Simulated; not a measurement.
**rocksalt-structured PrSb**

The computed numbers are results of PBEsol, scalar-relativistic (collinear spin) in a plane-wave PAW code at 420 eV, 8×8×8 k-mesh, Gaussian smearing of 0.05 eV. The datasets are the program's generated set soft_2.

```
CELL_PARAMETERS angstrom
0.00000 3.14428 3.14428
3.14428 0.00000 3.14428
3.14428 3.14428 0.00000
ATOMIC_POSITIONS crystal
Pr 0.50000 0.50000 0.50000
Sb 0.00000 0.00000 0.00000
```

The start was a prototype's sites filled with these elements; the Crystallography Open Database holds the compound in this structure.

Magnetic state: ferromagnetic, site spin moments Pr 1.99; Sb -0.08 μB.

Cell and atoms are those of this level's equilibrium.

Path: Γ–X–U | K–Γ–L–W–X, with Γ = (0.000, 0.000, 0.000), X = (0.500, 0.000, 0.500), U = (0.625, 0.250, 0.625), K = (0.375, 0.375, 0.750), L = (0.500, 0.500, 0.500), W = (0.500, 0.250, 0.750) in reciprocal vectors of the calculation's cell.

Question: Is it a metal or an insulator, and if it has a gap, where are the band edges on this path?

Answer: A metal: bands cross the Fermi level.

Levels between -5 and 3 eV from the Fermi level at the path's named points:
| point | spin | below E_F (eV) | above E_F (eV) |
| --- | --- | --- | --- |
| Γ | up | -0.38 -0.38 -0.38 | 0.03 0.03 0.03 0.43 1.23 1.23 1.23 1.99 1.99 1.99 2.02 2.02 |
| Γ | down |  | 0.06 0.06 0.06 1.19 1.50 1.50 1.50 1.87 1.87 1.87 2.25 2.25 2.47 2.47 2.47 |
| X | up | -1.75 -0.70 -0.70 -0.41 -0.09 | 0.17 0.17 0.34 0.61 1.00 1.00 |
| X | down | -1.68 -0.33 -0.33 -0.20 | 1.28 1.42 1.44 1.44 1.70 2.15 2.15 |
| U and K | up | -2.08 -1.71 -1.15 -0.13 -0.09 | 0.12 0.31 0.33 0.46 0.61 1.61 |
| U and K | down | -1.99 -1.63 -1.02 | 0.94 1.25 1.35 1.42 1.48 1.68 1.90 2.32 |
| L | up | -3.58 -1.71 -1.71 -0.10 -0.10 | 0.03 0.28 0.39 0.39 0.59 |
| L | down | -3.51 -1.66 -1.66 | 1.12 1.32 1.32 1.42 1.68 1.68 1.88 |
| W | up | -1.94 -1.60 -1.60 -0.10 -0.10 | 0.12 0.32 0.32 0.40 0.61 2.86 2.86 |
| W | down | -1.85 -1.51 -1.51 | 1.19 1.19 1.34 1.42 1.63 1.63 1.89 |

Formal charges Pr³⁺, Sb³⁻ leave Pr³⁺ with an open 4f² shell. Nothing in this functional splits the part-filled shell enough, so f states lie at the Fermi level. Apart from the f shell, rare-earth antimonides and bismuthides of this kind are mostly semimetals, since the Pr 5d band overlaps the anion's p band.

It took about 40 core-seconds on a shared host.

Semilocal functionals without a Hubbard U often give a metal, as here, for f-electron compounds that are insulators. These numbers lack spin–orbit coupling. The run wasn't fully tested for a lower electronic state. Site moments are of spin, integrated over atomic spheres. In Pr and Tm monopnictides the crystal field often leaves a singlet without magnetic order, which this picture can't give. No antiparallel order was tried.

A lower state of the open shells can't be excluded, and forces and pressures are less sure for it.
